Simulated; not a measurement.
CdS built on the h-MgO prototype at its r2SCAN geometry, run in a plane-wave code at 3 levels of theory. The calculation is spin-unpolarised, and the structure need not be a phase that has been made.

The LDA input:
```yaml
crystal:
  lattice:
    - [4.4085296518, 0.0, 0.0]
    - [-2.2042648259, 3.8178986718, 0.0]
    - [0.0, 0.0, 5.7481182114]
  atoms:
    - { symbol: Cd, position: [0.3333333333, 0.6666666667, 0.25] }
    - { symbol: Cd, position: [0.6666666667, 0.3333333333, 0.75] }
    - { symbol: S, position: [0.6666666667, 0.3333333333, 0.25] }
    - { symbol: S, position: [0.3333333333, 0.6666666667, 0.75] }
kpoints:
  mp_grid: { grid: [6, 6, 4] }
  band_path:
    path:
      - [0.0, 0.0, 0.0]
      - [0.5, 0.0, 0.0]
      - [0.3333333333, 0.3333333333, 0.0]
      - [0.0, 0.0, 0.5]
      - [0.5, 0.0, 0.5]
      - [0.3333333333, 0.3333333333, 0.5]
    npoints: 1
hamiltonian:
  xc: lda
scf:
  occupations: { method: fixed }
  n_extra_bands: 5
output:
  forces: true
  stress: true
  eigenvalues: true
```

Main results, then, where recorded, the levels near the gap in eV from the Fermi energy (columns number the bands from 0), one row a point of the path (Γ, M, K, A, L, H):
```
Crystal: 4 atoms, lattice volume = 96.748 Å³
Symmetry: 24 space group operations
Space group: P63/mmc (ITA 194)
```
```
Basis set: ecut = 420 eV, 1885 PW (Γ)
k-points: 21 of 144
SCF 1 converged in 7 iterations: F = -17976.890808 eV  dr2 = 6.19e-9
Free energy (F): -17976.890808 eV
Fermi energy:    7.041427 eV
--- Stress (GPa, compression-positive) ---
       -4.151011       0.000000       0.000000
        0.000000      -4.151011       0.000000
        0.000000       0.000000      -3.533412
  P = ⅓ Tr σ = -3.9451 GPa (-39.451 kbar)
```
```tsv
band_23	band_24	band_25	band_26	band_27	band_28
-0.364	-0.286	-0.286	0.718	0.790	5.453
-2.465	-1.352	-1.141	2.261	3.548	5.937
-1.885	-1.885	-1.867	4.260	4.260	5.904
-0.737	-0.737	-0.737	2.672	2.672	5.593
-1.829	-0.399	-0.399	3.596	3.596	4.888
-2.769	0.000	0.000	4.612	4.612	5.465
```

The LDA gap is indirect, 0.72 eV (H to Γ), below the direct gap of 1.00 eV at Γ.

Task: Another run on the same cell gave
```
Basis set: ecut = 500 eV, 2433 PW (Γ)
k-points: 21 of 144
SCF 1 converged in 7 iterations: F = -18350.918440 eV  dr2 = 1.05e-8
Free energy (F): -18350.918440 eV
Fermi energy:    7.043732 eV
--- Stress (GPa, compression-positive) ---
        0.008172       0.000000       0.000000
        0.000000       0.008172       0.000000
        0.000000       0.000000      -0.023165
  P = ⅓ Tr σ = -0.0023 GPa (-0.023 kbar)
```
```tsv
band_23	band_24	band_25	band_26	band_27	band_28
-0.354	-0.268	-0.268	1.479	1.587	6.146
-2.435	-1.330	-1.116	2.899	4.271	6.476
-1.859	-1.859	-1.839	4.937	4.937	6.368
-0.710	-0.710	-0.710	3.336	3.336	6.263
-1.803	-0.373	-0.373	4.240	4.240	5.660
-2.738	0.000	0.000	5.421	5.421	6.230
```
Which level of theory gave it?

Result: It is r2SCAN, on 6×6×4; the blocks that differ from the first input, but for the band path:
```yaml
hamiltonian:
  xc: r2scan
```
r2SCAN gives an indirect gap of 1.48 eV, from H to Γ; the least direct gap is 1.75 eV at Γ. The mean stress is close to zero (0.00 GPa).

Task: In the first input these blocks are replaced (the band path and keys that only write files left aside):
```yaml
crystal:
  # lattice and atoms as above
  host: atoms
hamiltonian:
  xc:
    exchange: pbe
    correlation: pbe
    exx: { coeff: inverse_dielectric }
```
What comes out?

Result:
```
ε∞ on k-mesh 6×6×4 of a primitive cell: xx 6.6091, yy 6.6091, zz 7.0118; 3/Tr ε∞, of that cell with its empty space = 0.14829516740950507
Basis set: ecut = 420 eV, 1885 PW (Γ)
k-points: 21 of 144
SCF 1 stopped early in 3 iterations: F = -18315.285955 eV  dr2 = 1.35e-5
SCF 2 stopped early in 6 iterations: F = -18319.890405 eV  dr2 = 5.77e-7
hybrid outer 1: dexx = +5.977e-3 eV, tail = 7.90e-6 eV
SCF 3 converged in 3 iterations: F = -18319.890434 eV  dr2 = 5.21e-9
hybrid outer 2: dexx = +5.145e-8 eV, tail = 1.43e-8 eV, Δε = 9.79e-4 eV
Free energy (F): -18319.890434 eV
Fermi energy:    6.724958 eV
--- Stress (GPa, compression-positive) ---
        0.431358       0.000000       0.000000
        0.000000       0.431358       0.000000
        0.000000       0.000000       0.782314
  P = ⅓ Tr σ = 0.5483 GPa (5.483 kbar)
```
```tsv
band_23	band_24	band_25	band_26	band_27	band_28
-0.353	-0.271	-0.271	2.021	2.046	6.733
-2.563	-1.404	-1.144	3.524	4.843	7.164
-1.962	-1.962	-1.886	5.590	5.590	7.077
-0.748	-0.748	-0.748	3.936	3.936	6.852
-1.866	-0.386	-0.386	4.852	4.852	6.182
-2.820	0.000	0.000	5.869	5.869	6.915
```
DDH-PBE0 gives an indirect gap of 2.02 eV, from H to Γ; the least direct gap is 2.29 eV at Γ. The mean pressure at these positions is +0.5 GPa, compression counted positive. The stress of a hybrid is loosely converged here.

Totals of different functionals can't be compared.

The runs are scalar-relativistic, without spin-orbit coupling.

The meshes of the hybrids are coarse, so their gaps aren't converged to the digits shown.

Run times: 7 timed runs behind this (inputs of 4 atoms) took 3 s to 4.4 min of wall time each (median 21 s), on 2 threads (processor not recorded). Of these: LDA single point, 3 s; PBE band structure, 7.3 s; r2SCAN single point, 10 s; PBE relaxation, 21 s; r2SCAN relaxation, 32 s. Each time covers all that its run computed. The program was a development build.
